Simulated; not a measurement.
**Localised basis functions on twisted Janus MoSSe bilayer, 38.21° (42 atoms)**

Aim: test how closely localised support functions follow the reference on twisted Janus MoSSe bilayer, 38.21° (42 atoms), and at what cost. A setting counts as converged where the r.m.s. difference of forces stays under 1 % of the r.m.s. force.

Method: Kohn-Sham DFT, PBE+D4, PAW (set soft_2, large core), plane waves.

## (1) The starting structure

The cell holds 42 atoms: 14 Mo, 14 S and 14 Se. Its edges and angles: a = 8.519 Å, b = 8.519 Å, c = 23.690 Å, α = 90.0°, β = 90.0°, γ = 120.0°. It derives from MoSeS (Janus MoSSe). Janus MoSSe (a = 3.22 Å) under Janus MoSSe (a = 3.22 Å), bilayer, commensurate cell of 7 unit cells a layer, twist 38.21 deg; facing planes 3.23 Å apart; 14 Å of vacuum; layers as built, displaced by a Gaussian of 0.01 Å. Regions: layer 1, 21 atoms (7 Mo, 7 S and 7 Se); layer 2, 21 atoms (7 Mo, 7 S and 7 Se). Vacuum lies along c.

Limits known from the start: Beside vacuum, support functions can miss their usual error bounds without a warning.

## (2) Plane-wave single point

The first run uses the default basis; a harder plane-wave run follows as the reference for the support functions.

Input file input.yaml:

```yaml
crystal:
  lattice:
    - [8.5193, 0.0, 0.0]
    - [-4.25965, 7.37793, 0.0]
    - [0.0, 0.0, 23.69]
  atoms:
    - { symbol: Mo, position: [0.18883, 0.23757, 0.36694] }
    - { symbol: S, position: [0.23622, 0.0458, 0.43194] }
    - { symbol: Se, position: [0.2383, 0.04949, 0.29615] }
    - { symbol: Mo, position: [0.33419, 0.66796, 0.36736] }
    - { symbol: S, position: [0.38318, 0.47858, 0.43138] }
    - { symbol: Se, position: [0.38026, 0.47647, 0.29591] }
    - { symbol: Mo, position: [0.4772, 0.09571, 0.36736] }
    - { symbol: S, position: [0.52383, 0.90711, 0.43156] }
    - { symbol: Se, position: [0.52386, 0.90512, 0.2959] }
    - { symbol: Mo, position: [0.6196, 0.52406, 0.36705] }
    - { symbol: S, position: [0.66609, 0.33308, 0.43154] }
    - { symbol: Se, position: [0.66519, 0.3355, 0.29479] }
    - { symbol: Mo, position: [0.76237, 0.95294, 0.36788] }
    - { symbol: S, position: [0.8092, 0.75932, 0.43212] }
    - { symbol: Se, position: [0.80826, 0.76239, 0.29532] }
    - { symbol: Mo, position: [0.90699, 0.38228, 0.36641] }
    - { symbol: S, position: [0.95075, 0.18819, 0.43185] }
    - { symbol: Se, position: [0.9514, 0.19146, 0.29547] }
    - { symbol: Mo, position: [0.048, 0.81103, 0.36696] }
    - { symbol: S, position: [0.09094, 0.61624, 0.43234] }
    - { symbol: Se, position: [0.09492, 0.61876, 0.29577] }
    - { symbol: Mo, position: [0.61615, 0.09421, 0.63999] }
    - { symbol: S, position: [0.66551, 0.3337, 0.70423] }
    - { symbol: Se, position: [0.66571, 0.33139, 0.56735] }
    - { symbol: Mo, position: [0.47562, 0.37955, 0.64042] }
    - { symbol: S, position: [0.52566, 0.62028, 0.70449] }
    - { symbol: Se, position: [0.52327, 0.61849, 0.56785] }
    - { symbol: Mo, position: [0.19, 0.95234, 0.64003] }
    - { symbol: S, position: [0.23837, 0.19233, 0.7048] }
    - { symbol: Se, position: [0.23723, 0.18898, 0.56841] }
    - { symbol: Mo, position: [0.33386, 0.66627, 0.64036] }
    - { symbol: S, position: [0.38222, 0.90612, 0.70565] }
    - { symbol: Se, position: [0.3812, 0.90653, 0.56836] }
    - { symbol: Mo, position: [0.04698, 0.23853, 0.64063] }
    - { symbol: S, position: [0.09293, 0.47476, 0.70378] }
    - { symbol: Se, position: [0.09392, 0.47484, 0.56837] }
    - { symbol: Mo, position: [0.76362, 0.81192, 0.63981] }
    - { symbol: S, position: [0.80985, 0.04862, 0.7043] }
    - { symbol: Se, position: [0.8086, 0.04613, 0.5687] }
    - { symbol: Mo, position: [0.90326, 0.52535, 0.64017] }
    - { symbol: S, position: [0.95352, 0.76474, 0.70452] }
    - { symbol: Se, position: [0.95267, 0.76207, 0.56727] }
kpoints:
  mp_grid: { grid: [3, 3, 1] }
hamiltonian:
  xc: pbe
  dispersion: d4
  pseudopotentials: { kind: paw, core: large }
scf:
  occupations: { method: fixed }
output:
  forces: true
  populations: true
  dos:
    method: { smearing: { sigma: 0.1 } }
    de: 0.1
    projected:
      site_lists:
        Mo: [Mo]
        S: [S]
        Se: [Se]
        layer_1: [0, 1, 2, 3, 4, 5, 6, 7, 8, 9, 10, 11, 12, 13, 14, 15, 16, 17, 18, 19, 20]
        layer_2: [21, 22, 23, 24, 25, 26, 27, 28, 29, 30, 31, 32, 33, 34, 35, 36, 37, 38, 39, 40, 41]
  eigenvalues: true
  write_density: true
  write_potential: true
  volumetric_format: npy
  elf: true
```

On the command line:

```
dft run input.yaml --threads 4 --pin off --max-ram 8192MiB --backend cpu --events-out ev --progress --plain --runs-dir out
```

Numbers of over 12 decimals in the logs are rounded to 6 here.

The program printed:

```text
Engine: dft, aarch64-unknown-linux-gnu
Pseudopotentials: kind: paw
Pseudopotential: Mo, paw, valence charge 14, recommended cutoff 420 eV (normal), Mo.paw
Pseudopotential: S, paw, valence charge 6, recommended cutoff 420 eV (normal), S.paw
Pseudopotential: Se, paw, valence charge 6, recommended cutoff 420 eV (normal), Se.paw#standard-large-core
Functional definition: PBE
  parameter kappa = 0.804
  parameter beta = 0.066725
  exchange = pbe_x(kappa = kappa, mu = beta*pi^2/3)
  correlation = pbe_c(beta = beta)
Crystal: 42 atoms, lattice volume = 1489.030 Å³
Basis set: ecut = 420 eV, 29173 PW (Γ), exchange–correlation on 120×120×320 points (8 copies of the dense FFT grid, shifted against one another)
Bands: 224, of which v1, the nominal top of the filled ones, is band 182 counted from 1 (181 counted from 0)
Symmetry: 1 space group operations
Space group: P1 (ITA 1), of the structure as read, at distance tolerance 1.1e-4 Å
k-points: 5 of 9 (time reversal used)
Non-local potential: Mo, projectors of the file, l = 0: 3, l = 1: 2, l = 2: 2, l = 3: 1
Non-local potential: S, projectors of the file, l = 0: 2, l = 1: 2, l = 2: 2
Non-local potential: Se, projectors of the file, l = 0: 2, l = 1: 2, l = 2: 2
PAW form: soft (Blöchl's): semilocal exchange-correlation on the pseudo side does not see the compensation charge
PAW one-centre angular grid: Mo, 590 points (default); XC on 64 Gauss nodes
PAW one-centre angular grid: S, 110 points (default); XC on 64 Gauss nodes
PAW one-centre angular grid: Se, 110 points (default); XC on 64 Gauss nodes
Initial density: superposition of atomic densities (neutral atoms: chi_scale 0, normalization atom)
Initial wavefunctions: pseudopotential atomic-orbital guess
Functional: x = pbe(κ = 0.804, μ = 0.219515), c = pbe(β = 0.066725)
SCF iter   1: F=—  HF=-118174.024216 eV  |F-HF|=—  |Δ(HF+E_count)|=         —  Δρ=5.77e-2  dr2=7.50e1  ethr=3.10e-3  ⟨swp⟩=6.2  Hψ=4507  notcnv=0  defer=187
preconditioner: auto → Resta (q_TF=auto, 2.157 Å⁻¹)  ε∞=4.4  [insulator: Δε(μ)=1.337 eV  Ē_g=8.342 eV  n_scr=226 (ndim 8)  ℏωp=15.3 eV  f_vac=0.442  ε∞_Penn≈4.4  vacuum switching on, ρ_ref=5.0e-3 e/Å³]
SCF iter   2: F=—  HF=-118161.407863 eV  |F-HF|=—  |Δ(HF+E_count)|=    1.26e1  Δρ=2.65e-2  dr2=3.40e1  ethr=3.10e-3  ⟨swp⟩=4.0  Hψ=2431  notcnv=0  defer=184
SCF iter   3: F=—  HF=-118157.481128 eV  |F-HF|=—  |Δ(HF+E_count)|=    3.93e0  Δρ=1.41e-2  dr2=2.90e0  ethr=3.10e-3  ⟨swp⟩=3.2  Hψ=1823  notcnv=0  defer=184
SCF iter   4: F=—  HF=-118156.896591 eV  |F-HF|=—  |Δ(HF+E_count)|=   5.85e-1  Δρ=4.58e-3  dr2=1.35e0  ethr=7.96e-4  ⟨swp⟩=4.6  Hψ=2108  notcnv=0  defer=190
SCF iter   5: F=—  HF=-118156.761518 eV  |F-HF|=—  |Δ(HF+E_count)|=   1.35e-1  Δρ=2.13e-3  dr2=1.56e-1  ethr=3.70e-4  ⟨swp⟩=3.0  Hψ=1481  notcnv=0  defer=190
SCF iter   6: F=—  HF=-118156.764639 eV  |F-HF|=—  |Δ(HF+E_count)|=   3.12e-3  Δρ=1.66e-3  dr2=1.22e-1  ethr=4.28e-5  ⟨swp⟩=3.0  Hψ=1523  notcnv=0  defer=200
SCF iter   7: F=—  HF=-118156.757140 eV  |F-HF|=—  |Δ(HF+E_count)|=   7.50e-3  Δρ=6.24e-4  dr2=1.16e-2  ethr=3.36e-5  ⟨swp⟩=3.0  Hψ=1461  notcnv=0  defer=200
SCF iter   8: F=—  HF=-118156.758002 eV  |F-HF|=—  |Δ(HF+E_count)|=   8.63e-4  Δρ=3.41e-4  dr2=5.77e-3  ethr=3.19e-6  ⟨swp⟩=3.0  Hψ=1735  notcnv=0  defer=200
SCF iter   9: F=—  HF=-118156.757963 eV  |F-HF|=—  |Δ(HF+E_count)|=   3.88e-5  Δρ=2.54e-4  dr2=2.77e-3  ethr=1.58e-6  ⟨swp⟩=2.4  Hψ=1377  notcnv=0  defer=197
SCF iter  10: F=—  HF=-118156.757743 eV  |F-HF|=—  |Δ(HF+E_count)|=   2.20e-4  Δρ=1.09e-4  dr2=4.91e-4  ethr=7.61e-7  ⟨swp⟩=2.4  Hψ=1452  notcnv=0  defer=197
SCF iter  11: F=—  HF=-118156.757681 eV  |F-HF|=—  |Δ(HF+E_count)|=   6.24e-5  Δρ=6.02e-5  dr2=1.33e-4  ethr=1.35e-7  ⟨swp⟩=3.0  Hψ=1708  notcnv=0  defer=197
SCF iter  12: F=—  HF=-118156.757666 eV  |F-HF|=—  |Δ(HF+E_count)|=   1.49e-5  Δρ=2.78e-5  dr2=2.64e-5  ethr=3.66e-8  ⟨swp⟩=2.2  Hψ=1235  notcnv=0  defer=197
SCF iter  13: F=—  HF=-118156.756176 eV  |F-HF|=—  |Δ(HF+E_count)|=   1.49e-3  Δρ=9.35e-6  dr2=3.83e-6  ethr=7.24e-9  ⟨swp⟩=2.0  Hψ=1616  notcnv=0  defer=195
SCF iter  14: F=—  HF=-118156.756176 eV  |F-HF|=—  |Δ(HF+E_count)|=   8.93e-8  Δρ=6.80e-6  dr2=1.92e-6  ethr=1.05e-9  ⟨swp⟩=3.0  Hψ=1703  notcnv=0  defer=192
SCF iter  15: F=—  HF=-118156.756176 eV  |F-HF|=—  |Δ(HF+E_count)|=   4.99e-8  Δρ=4.04e-6  dr2=6.66e-7  ethr=5.27e-10  ⟨swp⟩=2.2  Hψ=1417  notcnv=0  defer=192
SCF iter  16: F=-118156.756176 eV  HF=-118156.756176 eV  |F-HF|=3.43e-8  |Δ(HF+E_count)|=   2.04e-8  Δρ=1.30e-6  dr2=5.49e-8  ethr=2.75e-11  ⟨swp⟩=23.6  Hψ=12865  notcnv=0
SCF 1 converged in 16 iterations: F = -118156.756176 eV  dr2 = 5.49e-8
  greatest PAW one-centre occupation: 0.998 electrons in one spin orbital (limit 2), on the Mo atom at site 33 (counted from 0), in its partial waves of l = 0
WARN: The output density's exchange-correlation potential varies sharply where the density is thin. Do not read a vacuum level from v_tot or v_xc, or from such a field of the output density. On a cell that repeats whose density bears no net charge and no dipole along the vacuum's axis use v_es (v_loc + v_h of the components); [...]
SCF converged after 16 iterations
Free energy (F): -118156.756176 eV
Harris-Foulkes:  -118156.756176 eV  (|F-HF|=3.43e-8)
Internal energy: -118156.756176 eV  (E = F + TS)
E sigma→0 (E₀):  -118156.756176 eV
Fermi energy:    3.249347 eV
--- Per-component energies (eV) ---
  E_band       = -4852.876549
  E_kinetic    = 9110.523670
  E_local      = -212730.860770  (includes V_loc(G=0)·N_el)
  E_nonlocal   = 3148.644247
  E_hartree    = 101707.525642
  E_xc         = -6607.879602
  E_vxc        = -5592.137948  (∫ρ·V_xc dr)
  E_paw        = -84086.136553  (= ΣΔE_a)
  E_vpaw       = -2204.044294  (= ΣTr[D̂ρ^β])
  E_aug_tail   = 0.000689  (compensation charges beyond the density's cutoff)
  E_ewald      = 71318.051118
  E_disp       = -16.624616  (pairwise vdW)
  E_smearing   = -0.000000  (= −TS)
  E_closure    = 0.000000  (closes the sum)
  Σ components = -118156.756176   (vs F -118156.756176, Δ=0.00e0)
--- Forces (eV/Å), atoms counted from 1 ---
  atom   1  Mo     0.14916025     0.15769711     0.51022885
  atom   2  S      0.07850794     0.14550069    -0.05092476
  atom   3  Se     0.09379416    -0.07631103    -0.39504541
  atom   4  Mo    -0.27374445    -0.06862995     0.32377025
  atom   5  S     -0.14702193    -0.28374845     0.06131208
  atom   6  Se     0.00822020     0.02658267    -0.26013083
  atom   7  Mo    -0.29697916     0.13822377     0.00627209
  atom   8  S      0.16275674    -0.14791397     0.21543287
  atom   9  Se     0.06387365     0.03958587    -0.22317170
  atom  10  Mo    -0.07513405     0.04229597     0.16682577
  atom  11  S      0.16991481     0.08587482    -0.31925558
  atom  12  Se     0.25440110    -0.15232890    -0.01366311
  atom  13  Mo    -0.06576273    -0.13977384    -0.19099987
  atom  14  S     -0.11064181     0.21216689    -0.08675799
[...]
atom  41  S     -0.03377820    -0.11852123     0.10254218
  atom  42  Se     0.01881600     0.06459017     0.14032021
  max |Σ_I F_I| component: 5.53e-5 eV/Å
--- Band table (eV; the first three rows and the last of 5) ---
  k-point 0: bands = ["-58.2057", "-58.1825", "-58.1806", "-58.1792", [... 208 levels ...], "5.7754", "5.7814", "5.8333", "5.8493", "5.9973", "6.0272", "6.1947", "6.2210", "6.2406", "6.2559", "6.2753", "6.2981"]
[...]
--- Löwdin populations: 42 sites ---
  site symbol       q [e]
     0     Mo     13.6896
     1      S      6.0774
     2     Se      6.0403
[...]
41     Se      6.0510
  spilling = 0.007521 (of n_electrons = 364.000000)
```

Wall time 2.3 min (4 threads of Arm Neoverse V2, shared host); peak memory 5.7 GiB.

The column dr2 measures how far the density is from self-consistency, as an energy; F and HF (Harris–Foulkes) agree once it is small.

The program notes that potentials were chosen by core size and the exchange-correlation potential is rough where the density is thin.

The run gave:

```yaml
free_energy: -118156.7562 eV
free_energy_per_atom: -2813.2561 eV/atom
scf_cycles: 16
r_m_s_force_component: 0.2058 eV/Å
longest_force: 0.8705 eV/Å
fermi_energy: 3.249 eV
spacing_of_highest_filled_and_lowest_empty_level: 0.9815 eV
spilling_of_the_projection: 0.007521
```

The r.m.s. force component of 0.21 eV/Å sets the scale for the differences below.

## (3) Plane waves at 750 eV (750 eV)

The grid of the support functions holds more waves than the default cutoff, so they are judged against a harder plane-wave run.

input.yaml, the sections that differ from step 2:

```yaml
output:
  forces: true
  eigenvalues: true
basis:
  ecutwfc: "750 eV"
# crystal, kpoints, hamiltonian, scf: as in step 2
```

The program printed:

```text
[...]
Crystal: 42 atoms, lattice volume = 1489.030 Å³
Basis set: ecut = 750 eV, 69243 PW (Γ), exchange–correlation on 160×160×432 points (8 copies of the dense FFT grid, shifted against one another)
Bands: 224, of which v1, the nominal top of the filled ones, is band 182 counted from 1 (181 counted from 0)
Symmetry: 1 space group operations
[...]
k-points: 5 of 9 (time reversal used)
[...]
SCF iter   1: F=—  HF=-118174.043062 eV  |F-HF|=—  |Δ(HF+E_count)|=         —  Δρ=5.77e-2  dr2=7.50e1  ethr=3.10e-3  ⟨swp⟩=5.8  Hψ=4381  notcnv=0  defer=187
[...]
SCF iter   3: F=—  HF=-118157.505801 eV  |F-HF|=—  |Δ(HF+E_count)|=    3.93e0  Δρ=1.40e-2  dr2=2.88e0  ethr=3.10e-3  ⟨swp⟩=4.2  Hψ=1864  notcnv=0  defer=125
automatic band count: iteration 3 solves 211 bands in place of 224: the levels show a gap, and the empty bands left out lie too high to hold charge; the band table lists the bands solved (type scf.n_extra_bands for more)
SCF iter   4: F=—  HF=-118156.929002 eV  |F-HF|=—  |Δ(HF+E_count)|=   5.77e-1  Δρ=4.53e-3  dr2=1.33e0  ethr=7.92e-4  ⟨swp⟩=4.0  Hψ=1762  notcnv=0  defer=128
SCF iter   5: F=—  HF=-118156.795023 eV  |F-HF|=—  |Δ(HF+E_count)|=   1.34e-1  Δρ=2.17e-3  dr2=1.64e-1  ethr=3.65e-4  ⟨swp⟩=4.2  Hψ=1592  notcnv=0  defer=128
[...]
SCF iter  15: F=—  HF=-118156.787801 eV  |F-HF|=—  |Δ(HF+E_count)|=   4.65e-8  Δρ=3.78e-6  dr2=6.00e-7  ethr=2.28e-10  ⟨swp⟩=3.0  Hψ=1644  notcnv=0  defer=132
SCF iter  16: F=-118156.787801 eV  HF=-118156.787801 eV  |F-HF|=1.95e-8  |Δ(HF+E_count)|=   3.42e-8  Δρ=1.08e-6  dr2=3.42e-8  ethr=2.75e-11  ⟨swp⟩=17.0  Hψ=7010  notcnv=0
SCF 1 converged in 16 iterations: F = -118156.787801 eV  dr2 = 3.42e-8
[...]
SCF converged after 16 iterations
Free energy (F): -118156.787801 eV
[...]
Internal energy: -118156.787801 eV  (E = F + TS)
E sigma→0 (E₀):  -118156.787801 eV
Fermi energy:    3.249340 eV
[...]
Σ components = -118156.787801   (vs F -118156.787801, Δ=0.00e0)
--- Forces (eV/Å), atoms counted from 1 ---
  atom   1  Mo     0.14912567     0.15767126     0.50976178
  atom   2  S      0.07850424     0.14555087    -0.05173317
  atom   3  Se     0.09378562    -0.07629946    -0.39376981
  atom   4  Mo    -0.27373691    -0.06861869     0.32331193
[...]
atom  42  Se     0.01878257     0.06457438     0.14155680
  max |Σ_I F_I| component: 4.37e-5 eV/Å
--- Band table (eV; the first three rows and the last of 5) ---
[...]
```

Elapsed: 3.3 min, on 4 threads; peak memory 5.7 GiB; 13 min of CPU time.

The program notes that it cut back its work space to fit the memory limit.

Forces differ from the reference by 0.53 meV/Å r.m.s., 0.26 % of their size, well within a tolerance of 1 %; the energy by -0.75 meV/atom.

## (4) Support functions medium

With localised support functions most steps grow linearly with size, though the diagonalisation grows faster unless the density matrix is cut; this run measures error and cost at this size. Besides, the program derives a nominal cutoff of 420 eV for this run, against the reference's 750.

This step: Kohn-Sham DFT, PBE+D4, PAW (set soft_2, large core), localised support functions (medium).

input.yaml, the sections that differ from step 3:

```yaml
scf:
  occupations: { method: fixed }
  eigensolver: { kind: { support_functions: { accuracy: medium } } }
  mixing: { beta: 0.2 }
  max_iter: 150
# crystal, kpoints, hamiltonian, output: as in step 3
# basis: removed
```

The program printed:

```text
Warning: scf.eigensolver.kind.support_functions: disabling space-group detection — the functions' gradient is summed over unrotated k-points, so no spatial operation reduces the k-mesh or symmetrises the density; time reversal is kept, so that k and −k are solved as one point where they differ and the mesh holds both, and exact exchange and, on two spinor components, a DFT+U term hold to it where the run has them: [...]
settings of this run that can trade accuracy for cost: scf.eigensolver.kind.support_functions [...]
[...]
Crystal: 42 atoms, lattice volume = 1489.030 Å³
Basis set: ecut = 420 eV, 29173 PW (Γ), exchange–correlation on 120×120×320 points (8 copies of the dense FFT grid, shifted against one another)
Bands: 219, of which v1, the nominal top of the filled ones, is band 182 counted from 1 (181 counted from 0)
Symmetry: 1 space group operations
k-points: 5 of 9 (time reversal used)
[...]
SCF iter   1: F=—  HF=-118147.193642 eV  |F-HF|=—  |Δ(HF+E_count)|=         —  Δρ=5.49e-2  dr2=7.75e1  ethr=1.00e-1
[...]
SCF iter  18: F=—  HF=-118156.756572 eV  |F-HF|=—  |Δ(HF+E_count)|=   1.07e-3  Δρ=7.39e-6  dr2=1.25e-6  ethr=9.17e-10  κ⁻¹=6.4e-6(r=7)
SCF iter  19: F=-118156.756573 eV  HF=-118156.756573 eV  |F-HF|=5.65e-8  |Δ(HF+E_count)|=   5.74e-7  Δρ=4.83e-6  dr2=5.40e-7  ethr=3.43e-10
SCF 1 converged in 19 iterations: F = -118156.785233 eV  dr2 = 5.40e-7
[...]
SCF converged after 19 iterations
Stability not checked: this state was not tested for a lower state beside it, because the mixer in use, unlike msr1, does not test its closes by its own steps (another_mixer; see scf.mixing.algorithm and scf.lower_state_search)
Free energy (F): -118156.785233 eV
[...]
Internal energy: -118156.785233 eV  (E = F + TS)
E sigma→0 (E₀):  -118156.785233 eV
Fermi energy:    3.249990 eV
[...]
Σ components = -118156.785233   (vs F -118156.785233, Δ=0.00e0)
--- Forces (eV/Å), atoms counted from 1 ---
  atom   1  Mo     0.14849716     0.15782067     0.50864243
  atom   2  S      0.07865325     0.14534569    -0.05147352
  atom   3  Se     0.09379262    -0.07614103    -0.39410502
  atom   4  Mo    -0.27304560    -0.06878265     0.32213840
[...]
atom  42  Se     0.01870040     0.06474771     0.14472875
  max |Σ_I F_I| component: 2.67e-2 eV/Å
--- Band table (eV; the first three rows and the last of 5) ---
[...]
```

Elapsed: 3 min, on 4 threads; peak memory 3.3 GiB; 11 min of CPU time.

The program notes that the band table was not solved further than the SCF left it and it switched symmetry off.

Keys that differ from the reference: basis.ecutwfc removed, support_functions.accuracy = "medium", scf.max_iter = 150 and scf.mixing.beta = 0.2.

Forces differ from the reference by 0.94 meV/Å r.m.s., 0.46 % of their size, within a tolerance of 1 %; the energy by +0.061 meV/atom. It took 0.93 times the reference's time (shared host, so rough).

(Continued in part 2 of 3.)

[Logs are printed without paths, hosts, clocks, repeated set-up lines and the standing remarks that a program may print on its own settings, such as how far it seeks lower states.]

[Hosts, paths, dates, database ids (printed as entryN), source tags and the programs' standing remarks are cut or masked in the printed files.]
